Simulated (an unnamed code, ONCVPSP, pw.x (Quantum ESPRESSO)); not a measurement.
# What a changed setting does to a pw.x run (fcc O)

Potential: optimised norm-conserving Vanderbilt (ONCV), ONCVPSP 4.0.1.1 (patched build), PBE; core [He], reference 2s2 2p1; waves: 2s: rc 0.70 bohr, ncon 4, nbas 7, qcut 10.5 1/bohr, 2 projectors, debl 1.5 Ha; 2p: rc 1.55 bohr, ncon 4, nbas 9, qcut 11 1/bohr, 1 projector; d scattering state at 0.26 Ha: rc 1.40 bohr, ncon 3, nbas 7, qcut 8 1/bohr, 2 projectors, debl 0.8 Ha; local part: polynomial inside 0.50 bohr (lpopt 5, dvloc0 6 Ha); core correction: Teter function, fcfact 1.75, rcfact 1.35. In the s channel the program set the typed energies aside and used -2.921, 0.250 Ha.

The reference run (k-mesh 18³, cutoffs 135/540 Ry, Fermi–Dirac 0.01 Ry, mixing_beta 0.4, conv_thr 1e-9, no spin) gives -0.88 GPa at 8.041 Å³/atom, where all-electron LAPW gives 0.14 GPa. This run, with its own iteration cap, changes tot_charge to 3, a wrong or extreme entry chosen on purpose.

```
&control
  calculation='scf', prefix='x', pseudo_dir='./', outdir='./tmp', tstress=.true., disk_io='none'
/
&system
  ibrav=0, nat=1, ntyp=1, ecutwfc=135, ecutrho=540, nbnd=10,
  occupations='smearing', smearing='fd', degauss=0.01, tot_charge=3
/
&electrons
  conv_thr=1e-09, mixing_beta=0.4, electron_maxstep=70
/
ATOMIC_SPECIES
O 1.0 O.UPF
CELL_PARAMETERS angstrom
  0.00000000 1.59010824 1.59010824
  1.59010824 0.00000000 1.59010824
  1.59010824 1.59010824 0.00000000
ATOMIC_POSITIONS crystal
O 0.0000 0.0000 0.0000
K_POINTS automatic
18 18 18 0 0 0
```

```bash
pw.x < O.scf.in > O.scf.out
```

How does the run end?

It converges in 7 iterations; the free energy moves by +564.2 meV/atom and the pressure by -915.81 GPa. The cell is charged against a uniform background, so energy and pressure depend on the zero of the potential and are not those of the crystal.

```
Message from routine setup:
     using ibrav=0 with symmetry is DISCOURAGED, use correct ibrav instead
     lattice parameter (alat)  =       4.2495  a.u.
     unit-cell volume          =      54.2634 (a.u.)^3
     number of electrons       =         3.00
     number of Kohn-Sham states=           10
     kinetic-energy cutoff     =     135.0000  Ry
     charge density cutoff     =     540.0000  Ry
     scf convergence threshold =      1.0E-09
     Exchange-correlation= PBE
     number of k points=   195  Fermi-Dirac smearing, width (Ry)=  0.0100
     iteration #  1     ecut=   135.00 Ry     beta= 0.40
     total energy              =     -31.95768605 Ry
     estimated scf accuracy    <       0.02624608 Ry
     iteration #  2     ecut=   135.00 Ry     beta= 0.40
     total energy              =     -31.95423652 Ry
     estimated scf accuracy    <       0.00665626 Ry
     iteration #  3     ecut=   135.00 Ry     beta= 0.40
     total energy              =     -31.95487633 Ry
     estimated scf accuracy    <       0.00000358 Ry
     iteration #  4     ecut=   135.00 Ry     beta= 0.40
     total energy              =     -31.95487934 Ry
     estimated scf accuracy    <       0.00000394 Ry
     iteration #  5     ecut=   135.00 Ry     beta= 0.40
     total energy              =     -31.95487973 Ry
     estimated scf accuracy    <       0.00000001 Ry
     iteration #  6     ecut=   135.00 Ry     beta= 0.40
     total energy              =     -31.95487973 Ry
     estimated scf accuracy    <       0.00000001 Ry
     iteration #  7     ecut=   135.00 Ry     beta= 0.40
     the Fermi energy is    -5.5477 ev
!    total energy              =     -31.95487974 Ry
     estimated scf accuracy    <          5.1E-10 Ry
     smearing contrib. (-TS)   =      -0.00683084 Ry
     The total energy is F=E-TS. E is the sum of the following terms:
     one-electron contribution =      -3.07642959 Ry
     hartree contribution      =       1.94604207 Ry
     xc contribution           =      -3.35306473 Ry
     ewald contribution        =     -27.46459665 Ry
     convergence has been achieved in   7 iterations
          total   stress  (Ry/bohr**3)                   (kbar)     P=    -9166.85
     Message from routine punch:
     Nothing written, as per user request (disk_io='none')
```

The run took about 19 s on one core of a shared host (Neoverse-V2, 96 threads, 371 GiB, load 47).

The version of Quantum ESPRESSO was 7.5.
